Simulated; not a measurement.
Method: DFT PBE, scalar-relativistic, plane waves, PAW. All cells share a 420 eV cutoff and Γ-centred k meshes spaced about 0.3 Å⁻¹ or finer (0.25 for metals, 2π included). No spin polarisation.

All energies are static (0 K, no zero-point motion).

Compare these two cells of SbO4, each relaxed at this level.

A.

```
Sb O
1.0
     2.84557   -4.20995    0.00000
     2.84557    4.20995    0.00000
     0.00000    0.00000    9.17887
Sb O
2 8
Direct
  0.17979 0.82021 0.50000
  0.82021 0.17979 0.50000
  0.00000 0.50000 0.35971
  0.50000 0.00000 0.64029
  0.00000 0.50000 0.64029
  0.50000 0.00000 0.35971
  0.27691 0.51045 0.00000
  0.72310 0.48955 0.00000
  0.51045 0.27691 0.00000
  0.48955 0.72310 0.00000
```

B.

```
Sb O
1.0
     3.37087    0.00000    0.00000
    -1.68543    2.91925    0.00000
     0.00000    0.00000    9.51684
Sb O
1 4
Direct
  0.00000 0.00000 0.00000
  0.00000 0.00000 0.43578
  0.00000 0.00000 0.56422
  0.66667 0.33333 0.89870
  0.33333 0.66667 0.10130
```

**Question.** Which form is favoured at zero pressure, and by what margin per atom?

**Answer.** A is lower, by 93 meV/atom. A has space group Cmmm (No. 65), 22.0 Å³/atom and no gap on its mesh; B has space group P-3m1 (No. 164), 18.7 Å³/atom and no gap. Counting O atoms around Sb (those within 1.25 times the shortest such distance or 1.15 times the sum of covalent radii), A has Sb 4 and B has Sb 6. A holds Sb–Sb nets (shortest 3.03 Å) and O–O pairs (shortest 1.21 Å, as in O₂); B holds O–O pairs (shortest 1.22 Å, as in O₂). Both come from trial cells of a structure search, whose lowest cell (Pnnm, 15.9 Å³/atom) lies 66 meV/atom below the lower of the two.

Weakly bound directions are ill-defined at this level, which has no dispersion term (Cmmm, P-3m1), and this can change margins and order among such cells. These runs have no spin–orbit coupling, which can matter for Sb. The zero gap of Cmmm may come from the functional, which often closes small gaps, or the cell may be a true semimetal. In P-3m1 an odd number of electrons in the primitive cell allows no gap without spin; a larger cell or a magnetic state could open one. A magnetic state wasn't ruled out in cells without spin, among them P-3m1. Cells relaxed within their symmetry can be saddle points. Some structure types and database cells were kept out of the candidates from the start, so a known form may be missing.

Time and hardware: 3 of the runs behind this (PBE cell relaxation; inputs of 5 to 10 atoms) took 21 s to 12 min of wall time each, on one thread of Intel Xeon Platinum 8259CL (Skylake/Cascade Lake). Launch command: `dft run input.yaml --threads 1 --pin off --max-ram 2560MiB --backend cpu --events-out ev --progress --plain --runs-dir out`. The hosts were shared, and the program was a development build.
